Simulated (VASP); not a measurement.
# Pb: energy along a vibration (SMASS = -2)

Pb, Imma (no. 74), 2 atoms in the cell. PBEsol, energy along a line of displacements; PAW potentials Pb (PBE set).

Space group without the displacement: Fd-3m (no. 227); Mode: optical mode at Gamma along x; Step along the mode (Å): 0.01.

## Input

INCAR:
```
ALGO = Normal
EDIFF = 1E-7
ENCUT = 300
GGA = PS
IBRION = 0
ISMEAR = 1
ISYM = 0
IWAVPR = 11
KPAR = 2
LASPH = T
LCHARG = F
LREAL = F
LWAVE = F
NELMIN = 4
NSW = 9
POTIM = 1
PREC = Accurate
SIGMA = 0.1
SMASS = -2
```

KPOINTS:
```
Automatic mesh
0
Gamma
  10 10 10
  0 0 0
```

POSCAR:
```
Pb
1.0
    0.0000000000      3.4390000555      3.4390000555
    3.4390000555      0.0000000000      3.4390000555
    3.4390000555      3.4390000555      0.0000000000
Pb
2
Direct
    0.7529078220      0.7470921780      0.7470921780
    0.4970921780      0.5029078220      0.5029078220

    0.0050000000   0.0000000000   0.0000000000
   -0.0050000000   0.0000000000   0.0000000000
```

Commands:
```
cat potpaw_PBE.64/Pb/POTCAR > POTCAR
mpirun -np 2 vasp_std > vasp.out
```

## Result

- Harmonic frequency (THz, negative if unstable): 3.58
- Force constant (eV/Å²): 5.43
- Cubic term (eV/Å³): 0.0
- Quartic term (eV/Å⁴): -4

Energy along the mode:

| Displacement (Å) | Energy (meV) |
|---|---|
| -0.040 | 4.338 |
| -0.030 | 2.442 |
| -0.020 | 1.086 |
| -0.010 | 0.272 |
| 0.000 | 0.000 |
| 0.010 | 0.272 |
| 0.020 | 1.086 |
| 0.030 | 2.442 |
| 0.040 | 4.338 |

OSZICAR:
```
N       E                     dE             d eps       ncg     rms          rms(c)
DAV:   1     0.199883854132E+02    0.19988E+02   -0.20875E+03  8072   0.475E+02
DAV:   2    -0.658718392048E+01   -0.26576E+02   -0.26075E+02 11320   0.711E+01
DAV:   3    -0.740878303620E+01   -0.82160E+00   -0.82114E+00 10064   0.191E+01
DAV:   4    -0.741348537472E+01   -0.47023E-02   -0.47020E-02 11544   0.163E+00
DAV:   5    -0.741350226766E+01   -0.16893E-04   -0.16893E-04 10240   0.776E-02    0.507E+00
DAV:   6    -0.737097105904E+01    0.42531E-01   -0.12946E-02  9360   0.704E-01    0.309E+00
DAV:   7    -0.734906419759E+01    0.21907E-01   -0.29706E-02  8800   0.109E+00    0.144E-01
DAV:   8    -0.734960625049E+01   -0.54205E-03   -0.65182E-04  8560   0.153E-01    0.177E-02
DAV:   9    -0.734964727699E+01   -0.41027E-04   -0.32138E-05 11928   0.373E-02    0.145E-02
DAV:  10    -0.734965761041E+01   -0.10333E-04   -0.25266E-05  8224   0.290E-02    0.714E-03
DAV:  11    -0.734965808383E+01   -0.47342E-06   -0.34351E-07 12520   0.369E-03    0.287E-03
DAV:  12    -0.734965813338E+01   -0.49551E-07   -0.11464E-07  9960   0.182E-03
[... left out ...]
      8 T=  4153. E= -.68146842E+01 F= -.73515535E+01 E0= -.73518485E+01  EK= 0.53687E+00 SP= 0.00E+00 SK= 0.00E+00
[... last step whole ...]
       N       E                     dE             d eps       ncg     rms          rms(c)
DAV:   1    -0.734961030962E+01    0.19431E-02   -0.11370E-02  8384   0.619E-01    0.723E-02
DAV:   2    -0.734965934188E+01   -0.49032E-04   -0.65676E-04  9080   0.166E-01    0.275E-02
DAV:   3    -0.734965818235E+01    0.11595E-05   -0.50177E-06 12424   0.163E-02    0.140E-02
DAV:   4    -0.734965801245E+01    0.16990E-06   -0.15975E-06  9384   0.652E-03    0.154E-03
DAV:   5    -0.734965802865E+01   -0.16198E-07   -0.10734E-07  5632   0.193E-03
      9 T=  4153. E= -.68127887E+01 F= -.73496580E+01 E0= -.73499394E+01  EK= 0.53687E+00 SP= 0.00E+00 SK= 0.00E+00
```

VASP 6.6.1 took 155 s on 2 cores (Intel Xeon Platinum 8375C @ 2.90GHz (Ice Lake)), a shared host.
